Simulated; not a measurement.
**Structure optimisation: lead, omega (AlB2-type)**

Computed with an electronic-structure code, DFT, PBE, plane waves (420 eV) with PAW, scalar-relativistic.

k-point mesh 7×7×9, Fermi-Dirac smearing 0.1 eV, no spin polarisation. Cell and atoms relax.

Starting structure:

```xyz
3
Lattice="5.5549 0.0000 0.0000 -2.7774 4.8106 0.0000 0.0000 0.0000 3.4051" Properties=species:S:1:pos:R:3 pbc="T T T"
Pb    0.0000    0.0000    0.0000
Pb    0.0000    3.2071    1.7026
Pb    2.7774    1.6035    1.7026
```

Task: What cell does the relaxation end in?

Result: P6/mmm with a = 5.695 Å, c = 3.442 Å (c/a = 0.604); 32.23 Å³ per atom against 30.33 at the start (6.3 %).

Task: How much energy does the relaxation gain?

Result: 15.3 meV per atom.

Run time: the PBE relaxation behind this (3 atoms in its input) took 31 s on one thread (processor not recorded). The program was a development build.
